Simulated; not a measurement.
Runs of the program on AlCu. The structure is cubic, space group F-43m (No. 216). The conventional cell has a = 4.514 Å, b = 4.514 Å, c = 4.514 Å, α = 90.00°, β = 90.00°, γ = 90.00°. Around Al (site symmetry -43m) lie 4 Cu at 1.95 Å. Cu (site symmetry -43m) is surrounded by 4 Al at 1.95 Å. The cell was built by a generator and needn't be a form met in nature.

```tsv
task	level	cell	cutoff (eV)	points for each segment of the path	gap on the mesh (eV)	pressure (GPa)	relaxed volume (Å³/atom)
single point	r2SCAN0	as given	500	-	none	108.4	-
relaxation of cell and atoms	HF	relaxed	420	-	none	0.0	(a)
single point	r2SCANh	as given	500	-	none	109.9	-
single point	r2SCAN50	as given	500	-	none	106.4	-
band structure	HSE03	as given	420	4	none	111.3	-
relaxation of cell and atoms	HSE03	relaxed	420	-	none	0.0	21.44
single point	HF	as given	420	-	none	120.8	-
relaxation of cell and atoms	HSEsol	relaxed	420	-	none	0.0	20.70
```

Alike in all rows: potentials or basis built-in PAW; no spin polarisation; k mesh 5 × 5 × 5; smearing fermi-dirac 0.05 eV; the mesh is coarse, so values aren't converged.

Q: Estimate the missing entries.

A: (a) 26.29.

Caveats: all runs use coarse meshes; the PAW data sets come from PBE, with cores solved anew for the run's functional, which leaves a small shift of forces and pressure; the thresholds are loose for stress (some runs); the pressure on the cell as given is tens of GPa (some runs); the volume moved by over 15 % (some runs); the plane-wave basis is chosen anew once the cell has moved, so the energies of steps on either side of that aren't comparable (some runs); the cell as given lies far from equilibrium (some runs); so large a pressure means that the cell lies far from this level's equilibrium, or that cutoff or potentials fall short (some runs).

A gap of «none» marks a metal or a gap under the smearing width.

Time and hardware: 8 timed runs behind this (inputs of 2 atoms) took 11 s to 4 min of wall time each (median 32 s), on 2 threads of various AMD EPYC, Arm Neoverse and Intel Xeon processors, plus one NVIDIA H100 GPU for 4 of the runs. Of these: r2SCAN0 single point, 11 s on one NVIDIA H100 GPU, with 2 threads; r2SCAN50 single point, 20 s on 2 threads; HSEsol cell relaxation, 83 s on one NVIDIA H100 GPU, with 2 threads; HF cell relaxation, 4 min on 2 threads. The times give a sense of scale, and aren't a controlled comparison. The hosts were shared with other jobs. The program was a development build.
